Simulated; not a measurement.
Theory: DFT PBE, scalar-relativistic, plane waves, PAW. Cutoff 420 eV, Γ-centred meshes of about 0.25 Å⁻¹ or finer for metals and 0.3 Å⁻¹ for insulators (2π included), Gaussian smearing. No spin polarisation.

Relaxed structures of Cd2TeO, with energies over the first row. Coordination counts O or Te atoms around Cd (for each partner element, those within 1.25 times its shortest distance or 1.15 times the sum of covalent radii, where it is the nearest in units of that sum or under 1.3).

| # | form | sites | V (Å³/atom) | coordination | ΔE (meV/atom) |
| --- | --- | --- | --- | --- | --- |
| 1 | Pna2_1 | Cd 4a, 4a; Te 4a; O 4a | 24.5 | Cd 4 | 0 |
| 2 | P-4m2 | Cd 2g; Te 1a; O 1c | 24.9 | Cd 4 | 118 |

A further structure, relaxed alike:

```cif
data_structure
_symmetry_space_group_name_H-M 'I-42d'
_symmetry_Int_Tables_number 122
_cell_length_a 5.8836
_cell_length_b 5.8836
_cell_length_c 11.3575
_cell_angle_alpha 90.000
_cell_angle_beta 90.000
_cell_angle_gamma 90.000
_cell_volume 393.15
loop_
_atom_site_label
_atom_site_type_symbol
_atom_site_symmetry_multiplicity
_atom_site_Wyckoff_symbol
_atom_site_fract_x
_atom_site_fract_y
_atom_site_fract_z
_atom_site_occupancy
Cd1 Cd 8 d 0.75000 0.84055 0.37500 1
Te1 Te 4 a 0.00000 0.00000 0.00000 1
O1 O 4 b 0.50000 0.50000 0.00000 1
```

Q: Where does it fall in the ranking, and at what energy?

A: It falls between rows 1 and 2, 25 meV/atom above row 1, with space group I-42d (No. 122) and 24.6 Å³/atom. Counting O or Te atoms around Cd, this cell and row 1 both have Cd 4. Cd is surrounded by 2 O at 2.25 Å and 2 Te at 2.86 Å; around Te lie 4 Cd at 2.86 Å; O has 4 Cd at 2.25 Å.

These runs have no spin–orbit coupling, which can matter for Te. With atoms moved at random, row 1 and the further cell came back. Row 2 had no clear such test and can be a saddle point.

Cost: 3 of the runs behind this (PBE cell relaxation; inputs of 4 to 16 atoms) took 81 s to 9.1 min of wall time each, on one thread of Intel Xeon at 2.7 GHz. Launch command: `dft run input.yaml --threads 1 --pin off --max-ram 2560MiB --backend cpu --events-out ev --progress --plain --runs-dir out`. The hosts were shared, so the times are rough. The program was a development build.
